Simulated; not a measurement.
AlGaP2, ordered on the zincblende lattice (P-4m2) with 4 atoms a cell (r2SCAN geometry), in the program:

Space group P-4m2 (No. 115). a = 3.868 Å, b = 3.868 Å, c = 5.459 Å, α = 90.00°, β = 90.00°, γ = 90.00°

| atom | site | symmetry | x | y | z |
| --- | --- | --- | --- | --- | --- |
| Al | 1a | -4m2 | 0.0000 | 0.0000 | 0.0000 |
| P | 2g | 2mm. | 0.0000 | 0.5000 | 0.2498 |
| Ga | 1c | -4m2 | 0.5000 | 0.5000 | 0.5000 |

G0W0@r2SCAN with 447 empty bands, a screening cutoff of 180 eV and a 4×4×4 mesh (PAW, contour deformation) gives 2.429 eV over the mesh points, from an r2SCAN gap of 1.915 eV; it sums over 460 bands with 451 plane waves in the screening and a wave cutoff of 500 eV. The G0W0 figures hold for the stated bands, cutoff and mesh and aren't extrapolated. The cell comes from a prototype generator: it can be a known phase or a hypothetical one. Spin polarisation is off.

(1) Another run gave a Kohn-Sham gap of 1.915 eV and a G0W0 gap of 2.461 eV, summing over 881 bands with 775 plane waves in the screening and a wave cutoff of 500 eV. What was changed?

(2) Estimate the gap with starting point HSE06, with them a wave cutoff of 420 eV.

(3) Estimate the gap with starting point PBE0, with them a wave cutoff of 420 eV.

(4) Estimate the gap with frequency model Godby-Needs pole.

Results:

(1) Empty bands 868, screening cutoff 260 eV. The counts of bands and plane waves show that both rose or fell; the cutoff follows only within a few eV.

(2) 2.577 eV (+0.148 eV), from a Kohn-Sham gap of 2.296 eV.

(3) 2.754 eV (+0.325 eV), from a Kohn-Sham gap of 2.974 eV.

(4) 2.374 eV (-0.055 eV), from a Kohn-Sham gap of 1.915 eV.

The program warns that the k mesh is coarse for exact exchange in some of these runs, so their gaps aren't converged.

With a shallow d shell on the cation, G0W0 converges slowly in bands and cutoff, so these values are in doubt.

Run times: 5 timed runs behind this (inputs of 4 atoms) took 20 to 59 s of wall time each (median 40 s), on one NVIDIA H100 GPU, with 2 threads of AMD EPYC 7R13 (Zen 3). The hosts were shared, and the program was a development build.
